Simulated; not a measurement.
NiF2:

```xyz
3
Lattice="2.8797 0.0000 0.0000 -1.4398 2.4939 0.0000 0.0000 0.0000 4.6455" Properties=species:S:1:pos:R:3 pbc="T T T"
Ni    0.0000    0.0000    0.0000
F     0.0000    1.6626    1.1707
F     1.4398    0.8313    3.4748
```

The cell comes from a database or a generator and needn't be the stable form of this composition.

Program: an electronic-structure code. Alike in all runs: task single point; potentials or basis built-in PAW; cell as given; k mesh 7 × 7 × 4; cutoff (eV) 420; smearing gaussian 0.05 eV.

Q: Order these runs on this cell by their band gap on the k mesh, lowest first.
A. level LDA+U; spin collinear, random start; U Ni d U = 7 eV
B. level LDA+U; spin collinear, random start; U Ni d U = 8 eV
C. level PBEsol+U; spin non-collinear, random start, SOC; U Ni d U = 4 eV

A: C (3.90 eV), A (4.77 eV), B (4.93 eV).

Caveats: the magnetic or orbital state may not be the lowest; odd divisions of the mesh miss points on the zone boundary, where band edges often lie, so the gap on the mesh can be too wide; forces of over 1 eV/Å show positions far from the minimum, so gaps and moduli don't describe the material at rest; a cell with one magnetic atom can't hold antiferromagnetic order, which such compounds often take (some runs); moments are unreliable in this version under spin-orbit coupling with a hybrid or U, so they aren't listed (some runs).

A k mesh can miss the band edges.

Not every run made on this cell is shown here.

Wall-clock times with 3 atoms in the input: LDA+U single point (2 runs), 3.2 s each; PBEsol+U single point with spin-orbit coupling, 22 s. They ran on 2 threads of Intel Xeon Platinum 8488C (Sapphire Rapids). Launch command: `dft run input.yaml --threads 2 --pin off --max-ram 5632MiB --backend cpu --events-out ev --progress --plain --runs-dir out`. This isn't a like-for-like benchmark. The hosts were shared, so the times are rough. The program was a development build.
